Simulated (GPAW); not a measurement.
Runs of GPAW 26.7.0 on VSe. The structure is cubic, space group F-43m (No. 216). Conventional cell: a = 6.053 Å, b = 6.053 Å, c = 6.053 Å, α = 90.00°, β = 90.00°, γ = 90.00°. V (site symmetry -43m) has 4 Se at 2.62 Å as nearest neighbours. Around Se (site symmetry -43m) lie 4 V at 2.62 Å. The cell comes from a database or a generator and needn't be the stable form of this composition.

```tsv
level	potentials or basis	spin	U	fixed moment (μB)	gap on the mesh (eV)	pressure (GPa)	moment (μB)
PBEsol+U	PAW data sets generated in the run's folder for this functional, pw	collinear, ferromagnetic start	V d U = 2 eV	-	none	-6.8	3.00
LDA+U	the program's PAW data sets (release 1.2.1) made for this functional, pw	collinear, zero start	V d U = 7 eV	0.0	-	-4.0	0.00
PBEsol+U	PAW data sets generated in the run's folder for this functional, pw	collinear, ferromagnetic start	V d U = 2 eV	3.0	-	-6.8	3.00
PBEsol+U	PAW data sets generated in the run's folder for this functional, pw	collinear, ferromagnetic start	V d U = 4 eV	-	none	(a)	3.00
```

Alike in all rows: task single point; cell as given; k mesh 5 × 5 × 5; cutoff (eV) 600; smearing gaussian 0.05 eV.

Task: Estimate the missing entries.

Result: (a) -5.2.

Caveats: the total moment is fixed, so each spin has its own Fermi level (some runs).

A k mesh can miss the band edges, and the runs leave out spin-orbit coupling on Se.

A gap of «none» marks a metal or a gap under the smearing width.

Wall times with 2 atoms in the input: PBEsol+U single point (3 runs), 16 to 17 s each; LDA+U single point, 18 s. They ran on one thread of Arm Neoverse V2. The times give a sense of scale, and aren't a controlled comparison. The hosts were shared with other jobs.
